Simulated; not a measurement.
Theory: DFT PBE, scalar-relativistic, plane waves, PAW. Settings: cutoff 420 eV, Γ-centred meshes spaced at most about 0.3 Å⁻¹, and about 0.25 Å⁻¹ or finer for metals (2π included), Gaussian smearing. No spin polarisation.

These are static total energies at zero pressure.

Question: Which of these relaxed structures of Li₄SiN₂ is the lowest in energy?
A.

```cif
data_structure
_symmetry_space_group_name_H-M 'Cm'
_symmetry_Int_Tables_number 8
_cell_length_a 12.0557
_cell_length_b 3.0214
_cell_length_c 5.3796
_cell_angle_alpha 90.000
_cell_angle_beta 90.291
_cell_angle_gamma 90.000
_cell_volume 195.95
loop_
_atom_site_label
_atom_site_type_symbol
_atom_site_symmetry_multiplicity
_atom_site_Wyckoff_symbol
_atom_site_fract_x
_atom_site_fract_y
_atom_site_fract_z
_atom_site_occupancy
Li1 Li 2 a 0.28304 0.00000 0.11579 1
Li2 Li 2 a 0.46882 0.50000 0.41240 1
Li3 Li 2 a 0.01158 0.50000 0.85167 1
Li4 Li 2 a 0.14431 0.00000 0.67183 1
Si1 Si 2 a 0.12868 0.50000 0.24188 1
N1 N 2 a 0.06183 0.50000 0.51696 1
N2 N 2 a 0.10577 0.00000 0.06112 1
```

B.

```cif
data_structure
_symmetry_space_group_name_H-M 'Cm'
_symmetry_Int_Tables_number 8
_cell_length_a 10.1109
_cell_length_b 3.4852
_cell_length_c 5.5235
_cell_angle_alpha 90.000
_cell_angle_beta 118.534
_cell_angle_gamma 90.000
_cell_volume 171.00
loop_
_atom_site_label
_atom_site_type_symbol
_atom_site_symmetry_multiplicity
_atom_site_Wyckoff_symbol
_atom_site_fract_x
_atom_site_fract_y
_atom_site_fract_z
_atom_site_occupancy
Li1 Li 2 a 0.74595 0.00000 0.36205 1
Li2 Li 2 a 0.75765 0.50000 0.64351 1
Li3 Li 2 a 0.64010 0.50000 0.94003 1
Li4 Li 2 a 0.85059 0.00000 0.06964 1
Si1 Si 2 a 0.51204 0.00000 0.41970 1
N1 N 2 a 0.82797 0.50000 0.33784 1
N2 N 2 a 0.67085 0.00000 0.72723 1
```

C.

```cif
data_structure
_symmetry_space_group_name_H-M 'Imm2'
_symmetry_Int_Tables_number 44
_cell_length_a 3.3914
_cell_length_b 7.2578
_cell_length_c 7.3456
_cell_angle_alpha 90.000
_cell_angle_beta 90.000
_cell_angle_gamma 90.000
_cell_volume 180.81
loop_
_atom_site_label
_atom_site_type_symbol
_atom_site_symmetry_multiplicity
_atom_site_Wyckoff_symbol
_atom_site_fract_x
_atom_site_fract_y
_atom_site_fract_z
_atom_site_occupancy
Li1 Li 4 d 0.00000 0.24473 0.42707 1
Li2 Li 4 d 0.00000 0.18637 0.72388 1
Si1 Si 2 a 0.00000 0.00000 0.04535 1
N1 N 4 d 0.50000 0.71484 0.63637 1
```

D.

```cif
data_structure
_symmetry_space_group_name_H-M 'Cm'
_symmetry_Int_Tables_number 8
_cell_length_a 9.4319
_cell_length_b 3.8489
_cell_length_c 6.0088
_cell_angle_alpha 90.000
_cell_angle_beta 122.588
_cell_angle_gamma 90.000
_cell_volume 183.79
loop_
_atom_site_label
_atom_site_type_symbol
_atom_site_symmetry_multiplicity
_atom_site_Wyckoff_symbol
_atom_site_fract_x
_atom_site_fract_y
_atom_site_fract_z
_atom_site_occupancy
Li1 Li 2 a 0.12435 0.00000 0.56186 1
Li2 Li 2 a 0.80142 0.50000 0.08429 1
Li3 Li 2 a 0.80104 0.00000 0.44761 1
Li4 Li 2 a 0.96281 0.50000 0.68850 1
Si1 Si 2 a 0.53869 0.50000 0.06940 1
N1 N 2 a 0.73112 0.50000 0.35843 1
N2 N 2 a 0.04200 0.00000 0.78990 1
```

Answer: D. The next of these, B, lies 58 meV/atom higher. Forms: D Cm; B Cm; A Cm; C Imm2. Counting Li or Si atoms around N (for each partner element, those within 1.25 times its shortest distance or 1.15 times the sum of covalent radii, where it is the nearest in units of that sum or under 1.3; a plus sign parts groups by distance over the sum of covalent radii; a slash parts the counts of unlike sites): D has N 6; B has N 6/7; A has N 6/6+1; C has N 6. Origin: A and C, invented; B and D, each invented, then shaken at random and relaxed again.

For metals, differences of a few meV/atom aren't resolved. Cells relaxed within their symmetry can be saddle points. Some candidate types were left out of the draw beforehand, so a known form may be missing.
